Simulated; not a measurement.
The calculation used DFT PBE, scalar-relativistic, plane waves, PAW. All cells share a 420 eV cutoff and Γ-centred k meshes spaced at most about 0.3 Å⁻¹ (about 0.25 or finer for metals, 2π included). No spin polarisation.

All energies are static (0 K, no zero-point motion).

Question: Which of these relaxed structures of Ga₂BSb₃ is the lowest in energy?
1. Space group I-4m2 (No. 119), tetragonal, a = 4.141 Å, c = 18.011 Å. Ga has 4 Sb at 2.63–2.64 Å; B is surrounded by 4 Sb at 2.41 Å; Sb on a site of symmetry 2mm is surrounded by 2 B at 2.41 Å and 2 Ga at 2.64 Å; Sb on a site of symmetry -4m2 is surrounded by 4 Ga at 2.63 Å.
2. Space group P6/mmm (No. 191), hexagonal, a = 5.202 Å, c = 5.510 Å. Ga has 2 Sb at 2.76 Å, 3 Ga at 3.00 Å and 3 Sb at 3.00 Å; around B lie 2 Sb at 2.76 Å and 6 Sb at 3.00 Å; Sb on a site of symmetry -6m2 has 2 Ga at 2.76 Å, 3 Sb at 3.00 Å and 3 B at 3.00 Å; Sb on a site of symmetry 6/mmm is surrounded by 2 B at 2.76 Å and 6 Ga at 3.00 Å.

Answer: 1. The other, cell 2, lies 0.41 eV/atom higher. Counting Sb atoms around B and Ga (those within 1.25 times the shortest such distance or 1.15 times the sum of covalent radii; a plus sign parts nearer from farther groups; the shortest distance is added where it is long for a bond): cell 1 has Ga 4, B 4; cell 2 has Ga 2+3, B 2+6 from 2.8 Å. Cell 2 holds Sb–Sb nets (shortest 3.00 Å); in cell 1 the shortest Sb–Sb distance is 3.84 Å. Both come from invented guesses. Even the lowest of the cells shown lies +0.14 eV/atom against the elements.

Spin–orbit coupling, which can matter for Sb, is left out. Cells relaxed within their symmetry can be saddle points. Some candidate types were left out of the draw beforehand, so a known form may be missing.
